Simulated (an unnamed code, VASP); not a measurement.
## Ba3HfO: VASP beside the unnamed code

File INCAR:

```
SYSTEM = Ba3HfO
  PREC = Accurate
  ENCUT = 600
  EDIFF = 1E-6
  ISMEAR = 0
  SIGMA = 0.1
  LREAL = .FALSE.
  LASPH = .TRUE.
  NELM = 100
  ALGO = Normal
  ISIF = 3
  LWAVE = .FALSE.
  LCHARG = .FALSE.
  GGA = PE
  IBRION = 2
  NSW = 90
  EDIFFG = -0.04
```

KPOINTS

```
regular mesh
0
G
  3 3 4
  0 0 0
```

File POSCAR:

```
Ba3HfO
1.0
    6.1655908900      0.0000000000      0.0000000000
   -3.0827954400      5.3395583400      0.0000000000
    0.0000000000      0.0000000000      4.5465102200
Ba Hf O
3 1 1
Direct
    0.5000000000      0.0000000000      0.0000000000
    0.0000000000      0.5000000000      0.0000000000
    0.5000000000      0.5000000000      0.0000000000
    0.0000000000      0.0000000000      0.0000000000
    0.0000000000      0.0000000000      0.5000000000
```

Input for the unnamed code:

```yaml
crystal:
  lattice:
    - [6.16559089, 0.0, 0.0]
    - [-3.08279544, 5.33955834, 0.0]
    - [0.0, 0.0, 4.54651022]
  atoms:
    - { symbol: Ba, position: [0.5, 0.0, 0.0] }
    - { symbol: Ba, position: [0.0, 0.5, 0.0] }
    - { symbol: Ba, position: [0.5, 0.5, 0.0] }
    - { symbol: Hf, position: [0.0, 0.0, 0.0] }
    - { symbol: O, position: [0.0, 0.0, 0.5] }
basis:
  ecutwfc: 420
kpoints:
  mp_grid: { grid: [3, 3, 4] }
hamiltonian:
  xc: pbe
scf:
  occupations: { method: gaussian, width: 0.1 }
  lower_state_search: "off"
output:
  forces: true
  stress: true
  eigenvalues: true
relax:
  adjacent_minimum: "off"
  f_tol: 0.04
  max_steps: 70
  cell: { stress_tol: 0.4 }
```

Alike in both runs: task relaxation of cell and atoms; functional PBE; k mesh 3 × 3 × 4; occupations gaussian, width 0.1 eV; no spin polarisation.

|  | VASP | unnamed code |
| --- | --- | --- |
| version | VASP 6.6.1 | unnamed code |
| potentials or method | VASP PAW PBE potentials, release 64 (Ba_sv, Hf_pv, O) | scalar-relativistic, plane waves, PAW |
| plane-wave cutoff (eV) | 600 | 420 |
| valence electrons in the cell | 46 | 62 |

The unnamed code gave:

- gap on the k mesh at the Fermi level, each at its own relaxed structure (eV): none
- relaxed volume (Å³/atom): 44.69
- relaxed cell length with the largest relative difference (Å): 8.037
- energy change over the relaxation (meV/atom): -1132

Task: Estimate VASP's values.

Result: gap on the k mesh at the Fermi level, each at its own relaxed structure (eV): none; relaxed volume (Å³/atom): 42.91; relaxed cell length with the largest relative difference (Å): 7.883; energy change over the relaxation (meV/atom): -1227.

A gap of «none» marks a metal or a gap that the smearing closes. The two sets of potentials don't hold the same shells in valence.

Caveats: the k mesh is coarse (spacing up to 0.39 Å⁻¹), so the values aren't converged; the volume moved by over 15 % (VASP). Spin-orbit coupling is left out, which matters for the levels of Ba, Hf.

Cost of the runs:

- unnamed code: 55 s of wall time on 1 thread of an Arm Neoverse V1, started by `dft run input.yaml --threads 1 --pin off --max-ram 2560MiB --backend cpu --events-out ev --progress --plain --runs-dir out`.

Each run was timed once on a host shared with other jobs, which can slow it. The unnamed code's time covers its whole relaxation, of 10 steps. The unnamed code was a development build.
